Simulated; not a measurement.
Level of theory: DFT PBE, scalar-relativistic, plane waves, PAW. Settings: cutoff 420 eV, Γ-centred meshes spaced at most about 0.3 Å⁻¹, and about 0.25 Å⁻¹ or finer for metals (2π included), Gaussian smearing. No spin polarisation.

Temperature and zero-point effects are left out.

Question: Order these relaxed structures of HfTe6Mo by energy, lowest first, with the energy over the lowest of them.
A.

```
CELL_PARAMETERS angstrom
6.67043 0.00000 0.00000
-3.33522 5.77676 0.00000
0.00000 0.00000 6.19333
ATOMIC_POSITIONS crystal
Hf 0.00000 0.00000 0.00000
Te 0.34927 0.00000 0.26446
Te 0.00000 0.65073 0.73554
Te 0.34927 0.34927 0.73554
Te 0.00000 0.34927 0.26446
Te 0.65073 0.65073 0.26446
Te 0.65073 0.00000 0.73554
Mo 0.00000 0.00000 0.50000
```

B.

```
CELL_PARAMETERS angstrom
6.69424 0.00000 0.00000
-3.34712 5.79738 0.00000
0.00000 0.00000 6.12879
ATOMIC_POSITIONS crystal
Hf 0.00000 0.00000 0.00000
Te 0.01219 0.66501 0.72335
Te 0.65282 0.66501 0.27665
Te 0.65282 0.98781 0.72335
Te 0.33499 0.34718 0.72335
Te 0.01219 0.34718 0.27665
Te 0.33499 0.98781 0.27665
Mo 0.33333 0.66667 0.00000
```

C.

```
CELL_PARAMETERS angstrom
3.72662 0.00000 0.00000
-1.86331 3.22735 0.00000
0.00000 0.00000 20.44496
ATOMIC_POSITIONS crystal
Hf 0.00000 0.00000 0.99934
Te 0.00000 0.00000 0.62807
Te 0.33333 0.66667 0.73153
Te 0.66667 0.33333 0.90688
Te 0.33333 0.66667 0.09125
Te 0.66667 0.33333 0.27279
Te 0.66667 0.33333 0.44388
Mo 0.00000 0.00000 0.35826
```

Answer: C (0 meV/atom), A (59 meV/atom), B (95 meV/atom). Forms: C P3m1; A P-31m; B P312. Counting Te atoms around Hf and Mo (those within 1.25 times the shortest such distance or 1.15 times the sum of covalent radii): C has Hf 6, Mo 6; A has Hf 6, Mo 6; B has Hf 6, Mo 6. C holds Te–Te nets (shortest 3.02 Å) (bonds between like non-metal atoms; other contacts aren't counted). All come from invented guesses.

No dispersion correction is applied, so the spacing and binding between layers, chains or molecules are poorly described (P3m1, P-31m), and this can change margins and order among such cells. Spin–orbit coupling, which can matter for Hf and Te, is left out. Cells relaxed within their symmetry can be saddle points. Some candidate types were left out of the draw beforehand, so a known form may be missing.
